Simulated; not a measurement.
Level of theory: DFT PBE, scalar-relativistic, plane waves, PAW, and for the lanthanide a 4f-in-core norm-conserving potential. All cells share a 690 eV cutoff and Γ-centred k meshes spaced at most about 0.3 Å⁻¹ (about 0.25 or finer for metals, 2π included). No spin polarisation in the final relaxations.

All energies are static (0 K, no zero-point motion). All come from trial cells, and lower structures may exist.

Question: These unrelaxed guesses for Tb₂Se₃ are each relaxed within their symmetry. Order them by the energy at which they end, lowest first.
A.

Space group P3m1 (No. 156). a = 5.798 Å, b = 5.798 Å, c = 5.395 Å, α = 90.00°, β = 90.00°, γ = 120.00°
```tsv
atom	site	symmetry	x	y	z
Tb	1b	3m.	0.3333	0.6667	0.9719
Tb	1a	3m.	0.0000	0.0000	0.6801
Se	3d	.m.	0.8786	0.1214	0.1097
```

B.

Space group Pm-3m (No. 221). a = 5.165 Å, b = 5.165 Å, c = 5.165 Å, α = 90.00°, β = 90.00°, γ = 90.00°
```csv
atom,site,symmetry,x,y,z
Tb,1b,m-3m,0.5000,0.5000,0.5000
Tb,1a,m-3m,0.0000,0.0000,0.0000
Se,3c,4/mm.m,0.0000,0.5000,0.5000
```

C.

Space group P-3m1 (No. 164). a = 4.479 Å, b = 4.479 Å, c = 6.821 Å, α = 90.00°, β = 90.00°, γ = 120.00°
```json
{"atom": "Tb", "site": "2d", "symmetry": "3m.", "x": "0.6667", "y": "0.3333", "z": "0.7613"}
{"atom": "Se", "site": "2d", "symmetry": "3m.", "x": "0.6667", "y": "0.3333", "z": "0.3511"}
{"atom": "Se", "site": "1a", "symmetry": "-3m.", "x": "0.0000", "y": "0.0000", "z": "0.0000"}
```

Answer: C (ends in P-3m1, La2O3 (A sesquioxide) type, 0 meV/atom), A (ends in P-6m2, 0.73 eV/atom), B (ends in Pm-3m, 0.75 eV/atom).

Cells relaxed within their symmetry can be saddle points. Some candidate types were left out of the draw beforehand, so a known form may be missing.

The lanthanide is trivalent by construction, without f bands, f moments or other valences.

Cost: 3 of the runs behind this (PBE cell relaxation; inputs of 5 atoms) needed 2.7 to 11 min of wall time each, on one thread of Intel Xeon at 2.5 GHz (Skylake/Cascade Lake). Launch command: `dft run input.yaml --threads 1 --pin off --max-ram 2560MiB --backend cpu --events-out ev --progress --plain --runs-dir out`. The hosts were shared with other jobs. The program was a development build.
